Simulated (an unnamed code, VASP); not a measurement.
# One calculation of SrTe, two programs

The input POSCAR:

```
SrTe
1.0
    0.0000000000      3.5102814899      3.7248318017
    3.5102814899      0.0000000000      3.7248318017
    3.5102814899      3.5102814899      0.0000000000
Sr Te
1 1
Direct
    0.0000000000      0.0000000000      0.0000000000
    0.2500000000      0.2500000000      0.2500000000
```

File INCAR.step1:

```
SYSTEM = SrTe
PREC = Accurate
ENCUT = 520
EDIFF = 1E-5
ISMEAR = 0
SIGMA = 0.01
LREAL = .False.
LASPH = .True.
NELM = 100
ALGO = Normal
ISIF = 2
LWAVE = .True.
GGA = PE
NBANDS = 15
```

Contents of INCAR.step2:

```
SYSTEM = SrTe
PREC = Accurate
ENCUT = 520
EDIFF = 1E-7
ISMEAR = 0
SIGMA = 0.01
LREAL = .False.
LASPH = .True.
NELM = 100
ALGO = Normal
ISIF = 2
LWAVE = .False.
LCHARG = .True.
GGA = PE
LHFCALC = .True.
HFSCREEN = 0.2079
PRECFOCK = Normal
LELF = .True.
LVHAR = .True.
ISTART = 1
NBANDS = 15
```

File KPOINTS:

```
Automatic mesh
0
Gamma
  4 4 4
  0 0 0
```

Input for the unnamed code:

```yaml
crystal:
  lattice:
    - [0.0, 3.5102814899, 3.7248318017]
    - [3.5102814899, 0.0, 3.7248318017]
    - [3.5102814899, 3.5102814899, 0.0]
  atoms:
    - { symbol: Sr, position: [0.0, 0.0, 0.0] }
    - { symbol: Te, position: [0.25, 0.25, 0.25] }
kpoints:
  mp_grid: { grid: [4, 4, 4] }
  band_path:
    path:
      - [0.0, 0.0, 0.0]
      - [-0.5, -0.5, 0.0]
      - [-0.375, -0.375, 0.25]
      - [-0.375, 0.0, 0.375]
      - [0.0, 0.0, 0.5]
      - [-0.5, -0.25, 0.25]
    npoints: 1
hamiltonian:
  xc: hse06
scf:
  occupations: { method: fixed }
  n_extra_bands: 4
output:
  forces: true
  stress: true
  eigenvalues: true
```

Change from the starting cell: biaxial_xy strain -5.8%.

Alike in both runs: task single point; functional HSE06; k mesh 4 × 4 × 4; no spin polarisation.

|  | VASP | unnamed code |
| --- | --- | --- |
| version | VASP 6.6.1 | unnamed code |
| potentials or method | VASP PAW PBE potentials, release 64 (Sr_sv, Te) | plane waves, PAW |
| plane-wave cutoff (eV) | 520 | 420 |
| occupations | gaussian, width 0.01 eV | fixed |
| valence electrons in the cell | 16 | 26 |

```csv
,VASP,unnamed code,unnamed code less VASP
gap on the k mesh at the Fermi level (eV),3.69,3.73,+0.035
pressure (GPa),3.3,3.3,+0.01
largest component of the traceless stress (GPa),0.07,0.07,+0.002
```

The two sets of potentials don't hold the same shells in valence. The unnamed code warned: «stress_exchange_threshold_loose».

Caveats: the PAW data sets were made with another functional, which shifts forces and pressure a little (VASP); spin-orbit coupling is left out, which moves the levels of the heavy elements. A k mesh can miss the band edges.
